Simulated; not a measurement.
A crystal relaxed with r2SCAN has space group P3m1 (No. 156) and a = 3.989 Å, c = 6.586 Å.

```
atom  site       x       y       z
  Xx    1b  0.3333  0.6667  0.9744
  Sn    1c  0.6667  0.3333  0.5243
   P    1b  0.3333  0.6667  0.3528
   P    1c  0.6667  0.3333  0.8985
```

The r2SCAN gap is direct at Γ: 0.01 eV. (With 0.02 eV of smearing so small a gap leaves both edges partly filled, and it could close between the points sampled.) With HSE06 the gap is 0.40 eV and direct, at Γ. PBE gives no gap: the lowest nominally empty band dips 0.01 eV below the top of the last filled one (its bottom at Γ–A (0.10 of the way from Γ), the top at Γ), so the cell is a metal or semimetal at this level. Meshes: r2SCAN 12×12×4, HSE06 6×6×4, PBE 12×12×4.

**Question.** Which element is Xx?
A. Cd
B. Mg
C. Zn
D. Hg

**Answer.** C. Xx is Zn: an ordered 4-atom cell of ZnSnP2 on the wurtzite lattice (P3m1). Zn is surrounded by 4 P at 2.36–2.49 Å; Sn is surrounded by 4 P at 2.46–2.57 Å; P is surrounded by 1 Zn at 2.49 Å and 3 Sn at 2.57 Å; P is surrounded by 3 Zn at 2.36 Å and 1 Sn at 2.46 Å.

All values are calculated for a non-magnetic cell, which may be hypothetical.

No spin-orbit coupling is included; it can move band edges with weight on the heavy atoms by tenths of an eV.

Where an edge lies off the special points, it is a point of the mesh or the k point where a search put PBE's edge or least direct gap, reused for the other functionals, whose own edges may lie a little apart.

The meshes of the hybrids are coarse, so their gaps aren't converged to the digits shown.

Cost: 6 timed runs behind this (inputs of 4 atoms) took 12 s to 5 min of wall time each (median 42 s), on 2 threads (processor not recorded). Of these: PBE band structure, 16 s; r2SCAN single point, 30 s; r2SCAN relaxation, 53 s; PBE relaxation, 92 s; HSE06 single point, 5 min. Launch command: `dft run input.yaml --threads 2 --pin off --max-ram 2211MiB --backend cpu --events-out ev --progress --plain --runs-dir out`. The times give a sense of scale, and aren't a controlled comparison. The program was a development build.
